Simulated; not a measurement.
## Structure optimisation: germanium, dhcp

Computed with DFT, PBE, plane waves (420 eV) with PAW, scalar-relativistic.

k-point mesh 12×12×4, Fermi-Dirac smearing 0.1 eV, no spin polarisation. Cell and atoms relax.

Starting structure:

```
Ge
1.0
     3.00765    0.00000    0.00000
    -1.50383    2.60470    0.00000
     0.00000    0.00000    9.82300
Ge
4
Direct
  0.00000 0.00000 0.00000
  0.00000 0.00000 0.50000
  0.33333 0.66667 0.25000
  0.66667 0.33333 0.75000
```

The pressure at the start is 0.9 GPa. By how much does the volume change?

From 19.24 to 19.53 Å³ per atom, 1.5 %. The final cell has a = 3.022 Å, c = 9.877 Å (c/a = 3.269).

How much energy does the relaxation gain?

0.8 meV per atom.

Path of the relaxation (the plane waves are chosen anew near the end, which can shift the energy a little):

```csv
step,E − E(final) (meV/atom),V (Å³/atom),P (GPa),max force (eV/Å)
0,0.82,19.238,0.93,0.000
1,0.24,19.652,-0.39,0.000
2,0.05,19.529,-0.01,0.000
3,0.00,19.529,-0.01,0.000
```

Cost: the PBE relaxation behind this (4 atoms in its input) took 36 s on one thread (processor not recorded). The program was a development build.
